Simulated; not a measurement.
Input

```yaml
crystal:
  lattice:
    - [0.0, 1.737496433, 1.737496433]
    - [1.737496433, 0.0, 1.737496433]
    - [1.737496433, 1.737496433, 0.0]
  atoms:
    - { symbol: Mn, position: [0.0, 0.0, 0.0] }
hamiltonian:
  xc: lda
  pseudopotentials:
    kind: paw
    paw:
      Mn: "pseudopotentials/Mn.paw"
basis:
  ecutwfc: 420
  fft_grid_basis: typed
kpoints:
  mp_grid: { grid: [18, 18, 18], shift: [0, 0, 0] }
magnetization:
  spin_polarized: false
scf:
  occupations: { method: fermi_dirac, width: 0.1 }
  lower_state_search: "off"
output:
  stress: true
  write_density: true
  write_potential: true
  elf: true
  volumetric_format: npy
```

Terminal output

```
Warning: the record states the generating functional pbe (its physics header spells it `PBE`), which answers neither for hamiltonian.xc's functional nor for the lda family's — results may be inconsistent (PPs are generated against a specific XC)
Engine: dft, aarch64-unknown-linux-gnu
Pseudopotentials: kind: paw
Pseudopotential: Mn, paw, valence charge 15, recommended cutoff 420 eV (normal) 
Functional definition: SPW92
  exchange = slater_x
  correlation = pw_c
Crystal: 1 atoms, lattice volume = 10.491 Å³
Basis set: ecut = 420 eV, 181 PW (Γ)
Bands: 12, of which v1, the nominal top of the filled ones, is band 8 counted from 1 (7 counted from 0)
Symmetry: 48 space group operations
Space group: Fm-3m (ITA 225), of the structure as read, at distance tolerance 2.2e-5 Å
k-points: 195 of 5832
Non-local potential: Mn, projectors of the file, l = 0: 3, l = 1: 2, l = 2: 3, l = 3: 1
PAW form: soft (Blöchl's): semilocal exchange-correlation on the pseudo side does not see the compensation charge
PAW frozen core: Mn, regenerated for the run's functional, and the local potential with it (the file was generated under x = pbe(κ = 0.804, μ = 0.2195149727645171), c = pbe(β = 0.06672455060314922))
PAW one-centre angular grid: Mn, 590 points (default); XC on 64 Gauss nodes
Initial density: superposition of atomic densities (neutral atoms: chi_scale 0, normalization atom), corrected by the library's trained network
Initial wavefunctions: pseudopotential atomic-orbital guess
Functional: x = slater, c = lda
SCF iter   1: F=—  HF=-3841.307512 eV  |F-HF|=—  |Δ(HF+E_count)|=         —  Δρ=1.86e-2  dr2=1.71e-2  ethr=1.77e-3  ⟨swp⟩=4.3  Hψ=11340  notcnv=0
SCF iter   2: F=—  HF=-3841.305798 eV  |F-HF|=—  |Δ(HF+E_count)|=   1.71e-3  Δρ=1.04e-2  dr2=7.87e-3  ethr=1.14e-4  ⟨swp⟩=2.9  Hψ=6104  notcnv=0
SCF iter   3: F=—  HF=-3841.303521 eV  |F-HF|=—  |Δ(HF+E_count)|=   2.28e-3  Δρ=3.24e-3  dr2=3.03e-4  ethr=5.25e-5  ⟨swp⟩=2.5  Hψ=4129  notcnv=0
SCF iter   4: F=—  HF=-3841.303497 eV  |F-HF|=—  |Δ(HF+E_count)|=   2.35e-5  Δρ=4.08e-4  dr2=6.93e-6  ethr=2.02e-6  ⟨swp⟩=1.0  Hψ=2360  notcnv=0
SCF iter   5: F=—  HF=-3841.303492 eV  |F-HF|=—  |Δ(HF+E_count)|=   5.09e-6  Δρ=2.98e-5  dr2=4.38e-8  ethr=4.62e-8  ⟨swp⟩=2.1  Hψ=3589  notcnv=0
SCF iter   6: F=-3841.303492 eV  HF=-3841.303492 eV  |F-HF|=3.27e-11  |Δ(HF+E_count)|=   3.21e-9  Δρ=2.62e-6  dr2=1.35e-10  ethr=2.92e-10  ⟨swp⟩=5.2  Hψ=12013  notcnv=0
SCF 1 converged in 6 iterations: F = -3841.303492 eV  dr2 = 1.35e-10
SCF converged after 6 iterations
Free energy (F): -3841.303492 eV
Harris-Foulkes:  -3841.303492 eV  (|F-HF|=3.27e-11)
Internal energy: -3841.254942 eV  (E = F + TS)
E sigma→0 (E₀):  -3841.279217 eV
Entropy (-TS):   -0.048550 eV (-48.550 meV/atom)
Fermi energy:    20.517196 eV
--- Per-component energies (eV) ---
  E_band       = -151.370807
  E_kinetic    = 309.657321
  E_local      = -1540.626455  (includes V_loc(G=0)·N_el)
  E_nonlocal   = 240.671994
  E_hartree    = 640.246194
  E_xc         = -115.648090
  E_vxc        = -148.877891  (∫ρ·V_xc dr)
  E_paw        = -1238.584758  (= ΣΔE_a)
  E_vpaw       = -292.688540  (= ΣTr[D̂ρ^β])
  E_aug_tail   = -0.000009  (compensation charges beyond the density's cutoff)
  E_ewald      = -2137.355093
  E_core_change = 0.383953  (= ΣΔE_core)
  E_smearing   = -0.048550  (= −TS)
  E_closure    = -0.000000  (closes the sum)
  Σ components = -3841.303492   (vs F -3841.303492, Δ=0.00e0)
--- Stress (GPa, compression-positive) ---
      -11.796189      -0.000000       0.000000
       -0.000000     -11.796189       0.000000
       -0.000000       0.000000     -11.796189
  P = ⅓ Tr σ = -11.7962 GPa (-117.962 kbar)
--- Band table (eV; the first three rows and the last of 195) ---
  k-point 0: bands = ["-58.0921", "-26.7008", "-26.7008", "-26.7008", "12.1161", "19.3330", "19.3330", "19.3330", "21.0710", "21.0710", "42.1355", "47.9018"]
  k-point 1: bands = ["-58.0867", "-26.7272", "-26.7042", "-26.7042", "12.2501", "19.2747", "19.3764", "19.3764", "21.0480", "21.0480", "42.1332", "46.6377"]
  k-point 2: bands = ["-58.0714", "-26.8029", "-26.7139", "-26.7139", "12.6419", "19.1179", "19.4884", "19.4884", "20.9986", "20.9986", "41.8679", "44.6542"]
  k-point 194: bands = ["-57.8547", "-27.2922", "-27.2068", "-27.0124", "16.8217", "17.8888", "18.6777", "20.9170", "22.6635", "29.7891", "31.4640", "32.8841"]
```

Time and hardware: the run behind this took 1.1 s (wall time) on 2 threads (processor not recorded). The program was a development build.
